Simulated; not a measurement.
Level of theory: DFT PBE, scalar-relativistic, plane waves, PAW. Settings: cutoff 420 eV, Γ-centred meshes spaced at most about 0.3 Å⁻¹ (2π included), Gaussian smearing. No spin polarisation.

These are static total energies at zero pressure.

Two forms of Zn3CdSe4 were relaxed alike.

A.

```yaml
crystal:
  lattice:
    - [-2.92542, 2.92542, 5.83336]
    - [2.92542, -2.92542, 5.83336]
    - [2.92542, 2.92542, -5.83336]
  atoms:
    - { symbol: Zn, position: [0.25000, 0.75000, 0.50000] }
    - { symbol: Zn, position: [0.75000, 0.25000, 0.50000] }
    - { symbol: Zn, position: [0.50000, 0.50000, 0.00000] }
    - { symbol: Cd, position: [0.00000, 0.00000, 0.00000] }
    - { symbol: Se, position: [0.39394, 0.86738, 0.00000] }
    - { symbol: Se, position: [0.86738, 0.39394, 0.00000] }
    - { symbol: Se, position: [0.13262, 0.13262, 0.52656] }
    - { symbol: Se, position: [0.60606, 0.60606, 0.47344] }
```

B.

```yaml
crystal:
  lattice:
    - [2.06364, 1.19144, 13.57068]
    - [-2.06364, 1.19144, 13.57068]
    - [0.00000, -2.38288, 13.57068]
  atoms:
    - { symbol: Zn, position: [0.75282, 0.75282, 0.75282] }
    - { symbol: Zn, position: [0.49977, 0.49977, 0.49977] }
    - { symbol: Zn, position: [0.24687, 0.24687, 0.24687] }
    - { symbol: Cd, position: [0.99858, 0.99858, 0.99858] }
    - { symbol: Se, position: [0.69208, 0.69208, 0.69208] }
    - { symbol: Se, position: [0.43883, 0.43883, 0.43883] }
    - { symbol: Se, position: [0.93310, 0.93310, 0.93310] }
    - { symbol: Se, position: [0.18594, 0.18594, 0.18594] }
```

Problem. Which placement of the atoms is lower in energy, and by how much?

Solution. A is lower, by 10 meV/atom. The two share one framework of sites and differ in which element sits where. A has Zn and Cd ordered on zinc blende sites, space group I-42m (No. 121), 25.0 Å³/atom and a gap of 0.93 eV on its mesh; B has Zn and Cd ordered on zinc blende sites, space group R3m (No. 160), 25.0 Å³/atom and a gap of 0.75 eV. Counting Se atoms around Cd and Zn (those within 1.25 times the shortest such distance or 1.15 times the sum of covalent radii), A and B both have Zn 4, Cd 4. Both come from invented guesses.

Kohn–Sham gaps at this level usually fall short of measured ones. Cells relaxed within their symmetry can be saddle points.
